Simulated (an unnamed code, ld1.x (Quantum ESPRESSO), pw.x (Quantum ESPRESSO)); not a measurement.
Equation-of-state test of one RRKJ potential (beryllium)

```
Element                 : beryllium (Be)
Generator               : ld1.x (Quantum ESPRESSO) 7.5
Type                    : norm-conserving RRKJ (Kleinman–Bylander form)
Functional              : PBE
Relativity              : scalar-relativistic
Frozen core             : [He]
Valence charge          : 2
Reference configuration : 2s1 2p0 (charge +1)
Partial waves           : 2s (bound): rc 1.85 bohr; 3d channel at -0.05 Ry: rc 3.60 bohr; 2p (bound, empty): rc 4.20 bohr
Local potential         : the p channel
Core correction         : none
```

Atomic tests: cutoffs needed: 12 Ry and 21 Ry (the cutoffs (Ry, on a coarse ladder) from which the occupation-weighted sum of valence levels, in a spherical-Bessel basis at the reference potential, stays within 10 and 1 mRy of its value at 400 Ry); ghost test: no extra level below or beside the all-electron valence levels (s, d, p, f tested) (spherical-Bessel basis up to 400 Ry, 20 bohr box); largest excitation error: +107 meV (all-electron minus pseudo) for 2s0 2p2, out of 5 test configurations.

Crystal test: diamond Be in pw.x 7.5, no spin, 9³ k-points, Fermi–Dirac smearing 0.01 Ry, cutoffs 35/140 Ry. The reference is all-electron LAPW (unnamed code) with the same functional, mesh and smearing; V0 and B0 come from Birch–Murnaghan fits to the pressures at five volumes. Errors are pseudo minus all-electron; Δ is the rms difference of the E(V) curves that follow from these fits, minima aligned, over ±6 % about the mean V0. Mesh and smearing are coarse, so the numbers serve the comparison and aren't converged zero-temperature values; the lattice is a test structure that the element need not adopt.

All-electron: a0 = 4.900 Å (V0 = 14.71 Å³/atom), B0 = 43.6 GPa.

Problem. How far does the potential miss the all-electron equation of state?

Solution. mean pressure error (GPa): -13.12. The pressure does not cross zero within the volumes sampled, so no fit is given. The largest radius (4.20 bohr) exceeds half the bond length (2.01 bohr), so the spheres overlap, which is one possible source of error among others. This is a poor potential for the solid. The pseudo pressure rises with volume over the whole range, a mechanical instability. The logarithmic derivative shows an extra or strongly shifted pseudo pole above the reference energy (d near 1.21 Ry).

```
V (Å³/atom)  P all-electron (GPa)  P pseudo (GPa)
     14.006                  2.32          -13.77
     14.374                  1.04          -13.39
     14.743                 -0.10          -13.07
     15.112                 -1.12          -12.78
     15.480                 -2.04          -12.52
```

Problem. At the middle volume, how do free energy and pressure move when the wave cutoff is lowered (ecutrho kept at four times it)?

Solution.

```json
{"cutoff (Ry)": "16", "shift of F (meV/atom)": "+50.8", "shift of P (GPa)": "-1.46"}
{"cutoff (Ry)": "21", "shift of F (meV/atom)": "+12.6", "shift of P (GPa)": "-0.62"}
{"cutoff (Ry)": "28", "shift of F (meV/atom)": "+1.0", "shift of P (GPa)": "-0.09"}
```

The run at the middle volume (35 k-points, 7 iterations) took about 3.1 s on one core of a shared host (Neoverse-V1, 32 threads, 247 GiB, load 10).
